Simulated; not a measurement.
A relaxation of cell and atoms of Al2GaSb3, ordered on the zincblende lattice (Imm2) with 6 atoms a cell with a PAW code, at the level r2SCAN. The starting cell comes from a relaxation with PBE.

Input file:
```yaml
crystal:
  lattice:
    - [-2.201995738, 6.5976236821, 3.1061263166]
    - [2.201995738, -6.5976236821, 3.1061263166]
    - [2.201995738, 6.5976236821, -3.1061263166]
  atoms:
    - { symbol: Al, position: [0.6663778719, 0.9997599183, 0.6666179536] }
    - { symbol: Sb, position: [0.4164660714, 0.2499950943, 0.1664709772] }
    - { symbol: Al, position: [0.3331419647, -0.0002400817, 0.3333820464] }
    - { symbol: Sb, position: [0.0835241171, 0.2499950943, 0.8335290228] }
    - { symbol: Ga, position: [-3.15781e-05, -3.15781e-05, 0.0] }
    - { symbol: Sb, position: [0.7505215529, 0.2505215529, 0.5] }
kpoints:
  mp_grid: { grid: [6, 6, 6] }
hamiltonian:
  xc: r2scan
scf:
  occupations: { method: fermi_dirac, width: 0.02 }
relax:
  f_tol: 0.005
  cell: {}
output:
  write_density: true
  write_potential: true
  elf: true
  volumetric_format: npy
```

Run as `dft run input.yaml --threads 4 --pin off --max-ram 6451MiB --backend cpu --events-out ev --progress --plain --runs-dir out`. Wall time 83 s on 4 threads of Arm Neoverse V1, with other jobs on the host, load about 0.3 per core; peak host memory 0.99 GiB.

Main lines of the log:
```
Functional definition: r2SCAN
Crystal: 6 atoms, lattice volume = 180.502 Å³
Basis set: ecut = 500 eV, 4507 PW (Γ), FFT grids on a1+a2, a2, a2+a3
Bands: 39, of which v1, the nominal top of the filled ones, is band 32 counted from 1 (31 counted from 0)
Symmetry: 4 space group operations
Space group: Imm2 (ITA 44)
k-points: 46 of 216 (time reversal used)
SCF iter   1: HF=-24369.934362 eV  Δρ=5.33e-3  dr2=3.67e-2
preconditioner: auto → Resta (q_TF=auto, 2.295 Å⁻¹)  ε∞=3.1  [insulator: Δε(μ)=0.955 eV  σ=0.020 eV  ℏωp=16.1 eV]
SCF iter   2: HF=-24369.968224 eV  Δρ=2.02e-3  dr2=7.25e-3
SCF iter   3: HF=-24369.967318 eV  Δρ=1.33e-3  dr2=2.52e-3
SCF iter   4: HF=-24369.967090 eV  Δρ=2.03e-4  dr2=7.57e-5
SCF iter   5: HF=-24369.967085 eV  Δρ=5.89e-5  dr2=8.59e-6
SCF iter   6: HF=-24369.967089 eV  Δρ=1.43e-5  dr2=4.57e-7
SCF iter   7: HF=-24369.967089 eV  Δρ=3.40e-6  dr2=2.00e-8
SCF 1 converged in 7 iterations: F = -24369.967089 eV  dr2 = 2.00e-8
relax step 1: F+E_penalty+E_count = -24369.96708925 eV  max|allowed force component| = 5.851e-2 eV/Å  Δτ_max = 0.0000 Å  P = -1.413 GPa  Ω = 180.502 Å³
SCF 2 converged in 7 iterations: F = -24369.975373 eV  dr2 = 3.27e-8
relax step 2: F+E_penalty+E_count = -24369.97537346 eV  max|allowed force component| = 7.736e-2 eV/Å  Δτ_max = 0.0181 Å  P = +1.257 GPa  Ω = 171.829 Å³
SCF 3 converged in 6 iterations: F = -24369.990230 eV  dr2 = 3.57e-7
relax step 3: F+E_penalty+E_count = -24369.99023007 eV  max|allowed force component| = 1.220e-2 eV/Å  Δτ_max = 0.0114 Å  P = -0.056 GPa  Ω = 175.800 Å³
SCF 4 converged in 5 iterations: F = -24369.990294 eV  dr2 = 8.65e-9
relax step 4: F+E_penalty+E_count = -24369.99029417 eV  max|allowed force component| = 1.431e-3 eV/Å  Δτ_max = 0.0020 Å  P = -0.002 GPa  Ω = 175.624 Å³
SCF 5 converged in 6 iterations: F = -24369.989880 eV  dr2 = 9.67e-12
relax step 5: F+E_penalty+E_count = -24369.98988032 eV  max|allowed force component| = 1.465e-3 eV/Å  Δτ_max = 0.0000 Å  P = -0.004 GPa  Ω = 175.624 Å³  (SCF on a basis re-selected at this cell)
SCF converged after 6 iterations
Free energy (F): -24369.989880 eV
Fermi energy:    6.909775 eV
--- Forces (eV/Å), atoms counted from 1 ---
  atom   1  Al      0.00000      0.00030      0.00093
  atom   2  Sb      0.00000      0.00081    -0.00044
  atom   3  Al      0.00000    -0.00030      0.00093
  atom   4  Sb      0.00000    -0.00081    -0.00044
  atom   5  Ga      0.00000      0.00000      0.00048
  atom   6  Sb      0.00000      0.00000    -0.00146
--- Stress (GPa, compression-positive) ---
       -0.006947       0.000000       0.000000
        0.000000      -0.001392       0.000000
        0.000000       0.000000      -0.002931
  P = ⅓ Tr σ = -0.0038 GPa (-0.038 kbar)
--- Relaxed structure (4 steps of the walk, 4 accepted, 1 SCFs on fresh bases) ---
  F+E_penalty+E_count = -24369.98988032 eV   max|allowed force component| = 1.465e-3 eV/Å
  cell:  # Å, volume = 175.6244 Å³
    - [-2.181311, 6.537663, 3.078824]
    - [2.181311, -6.537663, 3.078824]
    - [2.181311, 6.537663, -3.078824]
  atoms:
    - { symbol: Al, position: [0.666217, 0.999754, 0.666463] }
    - { symbol: Sb, position: [0.415285, 0.249232, 0.166053] }
    - { symbol: Al, position: [0.333292, -0.000246, 0.333537] }
    - { symbol: Sb, position: [0.083179, 0.249232, 0.833947] }
    - { symbol: Ga, position: [0.000098, 0.000098, 0.000000] }
    - { symbol: Sb, position: [0.751929, 0.251929, 0.500000] }
```

Planar averages along the third cell vector, from rho_z.tsv and v_z.tsv (valence density with its augmentation; electrostatic potential energy of an electron, of which only differences have a meaning):
```tsv
z (Å)	ρ (e/Å³)	v_es (eV)
0.00	0.588	4.10
0.47	0.461	4.26
0.94	0.440	4.41
1.42	0.435	4.47
1.89	0.297	4.55
2.36	0.203	4.44
2.83	0.222	4.45
3.30	0.345	4.47
4.01	0.410	4.42
4.48	0.274	4.49
4.95	0.199	4.42
5.43	0.236	4.50
5.90	0.373	4.54
6.37	0.457	4.42
6.84	0.425	4.37
7.31	0.542	4.15
```

The walk took 4 steps, besides SCFs solved again on a fresh basis, and changed the volume by -2.7 %. The last SCF, on a fresh basis, lies 3.8 meV an atom below the first. Final cell: the symmetry is Imm2 (No. 44, orthorhombic); conventional cell a = 4.363 Å, b = 13.075 Å, c = 6.158 Å, 29.27 Å³ an atom. Al is surrounded by 4 Sb at 2.67 Å; Sb is surrounded by 1 Ga at 2.66 Å and 3 Al at 2.67 Å; Ga is surrounded by 4 Sb at 2.66 Å; Sb is surrounded by 2 Ga at 2.66 Å and 2 Al at 2.67 Å.

No spin polarisation and no zero-point or thermal motion; the cell was built from a prototype and may be hypothetical.
